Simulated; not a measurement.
**Energy ranking of Y₃NbO₂ structures**

All numbers below come from an electronic-structure code, DFT PBE, scalar-relativistic, plane waves, PAW. Settings: cutoff 420 eV, Γ-centred meshes spaced at most about 0.3 Å⁻¹, and about 0.25 Å⁻¹ or finer for metals (2π included), Gaussian smearing. No spin polarisation.

Energies over the elements count from the elements' standard structures at the same level (O₂ as a molecule), with no fitted energy shifts.

Temperature and zero-point effects are left out. Only the structures computed here compete, so a lower one can exist. A magnetic state wasn't ruled out in cells without spin, among them P-3m1, P6/mmm, P4/mmm at 16.9 Å³/atom, P-4m2, P4/mmm at 24.8 Å³/atom.

Invented guesses were relaxed alike, and ends that match in structure were merged. ΔE counts from the first row. Coordination counts O atoms around Nb and Y (those within 1.25 times the shortest such distance or 1.15 times the sum of covalent radii, 1.27 where that leaves under three; a plus sign parts nearer from farther groups; the shortest distance is added where it exceeds 1.18 times the sum of covalent radii; a slash parts the counts of unlike sites). The ends were matched against large subsets of the Crystallography Open Database and the Materials Project, so a missing match doesn't prove that a structure is unreported.

```tsv
#	reached from	type and space group	atoms	Å³/atom	coordination	ΔE (meV/atom)	gap on mesh (eV)	in databases
1	random cell	P-3m1 (No. 164)	6	20.4	Y 2/3, Nb 2	0	0.00	no match
2	LaGe2Ir3 type (P6/mmm)	P6/mmm (No. 191)	6	18.3	Y 4, Nb 6 from 3.8 Å	86	0.00	no match
3	Mg3HgAu2 type (P4/mmm)	P4/mmm (No. 123)	6	16.9	Y 4/8, Nb 2+8 from 4.2 Å	241	0.00	no match
4	Zr2CuSb3 type (P-4m2)	P-4m2 (No. 115)	6	19.5	Y 4, Nb 4	738	0.00	no match
5	random cell	P4/mmm (No. 123)	6	24.8	Y 2/2+4 from 3.0 Å, Nb 2	1072	0.00	no match
```

The lowest: Space group P-3m1 (No. 164), trigonal, a = 3.913 Å, c = 9.235 Å. Around Y on a site of symmetry 3m lie 3 O at 2.27 Å, 3 Nb at 3.05 Å, 3 Y at 3.43 Å and 6 Y at 3.91 Å; around Y on a site of symmetry -3m lie 2 O at 2.36 Å, 6 Y at 3.43 Å and 6 Y at 3.91 Å; Nb is surrounded by 2 O at 2.26 Å and 6 Y at 3.05 Å; O has 1 Nb at 2.26 Å and 4 Y at 2.27–2.36 Å. Its energy over the elements is −1.51 eV/atom. A negative formation energy is needed for stability but isn't enough: competing phases decide. An observed structure of this formula, if there is one, may be missing.

```
Y Nb O
1.0
     3.91313    0.00000    0.00000
    -1.95657    3.38887    0.00000
     0.00000    0.00000    9.23526
Y Nb O
3 1 2
Direct
  0.33333 0.66667 0.77885
  0.66667 0.33333 0.22115
  0.00000 0.00000 0.50000
  0.00000 0.00000 0.00000
  0.00000 0.00000 0.75538
  0.00000 0.00000 0.24462
```

The second: Space group P6/mmm (No. 191), hexagonal, a = 6.552 Å, c = 2.947 Å. Y has 4 O at 2.40 Å, 2 Y at 2.95 Å, 4 Y at 3.28 Å and 4 Nb at 3.59 Å; around Nb lie 2 Nb at 2.95 Å and 12 Y at 3.59 Å; around O lie 6 Y at 2.40 Å and 2 O at 2.95 Å. Counting O atoms around Nb and Y, the first has Y 2/3, Nb 2 and the second has Y 4, Nb 6 from 3.8 Å. Cells relaxed within their symmetry can be saddle points.

```yaml
crystal:
  lattice:
    - [6.55172, 0.00000, 0.00000]
    - [-3.27586, 5.67395, 0.00000]
    - [0.00000, 0.00000, 2.94695]
  atoms:
    - { symbol: Y, position: [0.50000, 0.00000, 0.50000] }
    - { symbol: Y, position: [0.00000, 0.50000, 0.50000] }
    - { symbol: Y, position: [0.50000, 0.50000, 0.50000] }
    - { symbol: Nb, position: [0.00000, 0.00000, 0.00000] }
    - { symbol: O, position: [0.33333, 0.66667, 0.00000] }
    - { symbol: O, position: [0.66667, 0.33333, 0.00000] }
```

Some candidate types were left out of the draw beforehand, so a known form may be missing.
